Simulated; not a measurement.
InPt3 (Yixunite) from its elements: all-electron against pseudopotential results

```
In Pt
1.0
     4.04915    0.00000    0.00000
     0.00000    4.04915    0.00000
     0.00000    0.00000    4.04915
In Pt
1 3
Direct
  0.00000 0.00000 0.00000
  0.50000 0.50000 0.00000
  0.00000 0.50000 0.50000
  0.50000 0.00000 0.50000
```

The cell comes from a relaxation on PAW files under the same functional, begun from a database entry that needn't be the ground state.

All numbers are PBE results (scalar-relativistic) from the program, with a Γ-centred 9×9×9 k mesh, Fermi–Dirac smearing of 0.05 eV, no spin polarisation. Methods: LAPW: all electrons, basis error target 0.5 meV/atom; PAW: frozen-core files, cutoff 420 eV; norm-conserving: pseudopotentials, cutoff 1143 eV.

The elements are taken as In bct, Pt fcc, each relaxed on PAW files under the same functional and computed by the same method as the compound; zero-point and thermal terms are left out.

Spin–orbit coupling is left out, which matters for the heavy atoms. The norm-conserving files are those that the library serves for this functional.

Q: What is the formation energy by LAPW, and how far do the other methods lie from it?

A: -0.353 eV/atom; PAW -0.5 meV/atom; norm-conserving +0.1 meV/atom. The compound is bound against these elements; other compounds of the system weren't compared.

Q: Give the LAPW value for one formula unit in kJ/mol.

A: -0.353 eV/atom × 4 atoms × 96.485 kJ/(mol·eV) = -136.2 kJ/mol, at zero temperature and without zero-point motion.

Cost: 3 timed runs behind this (inputs of 4 atoms) took 3.7 s to 1.9 min of wall time each, on one thread of Intel Xeon Platinum 8488C (Sapphire Rapids). Launch command: `dft run input.yaml --threads 1 --pin off --max-ram 3072MiB --backend cpu --events-out ev --progress --plain --runs-dir out`. The hosts were shared, so the times are rough. The program was a development build.
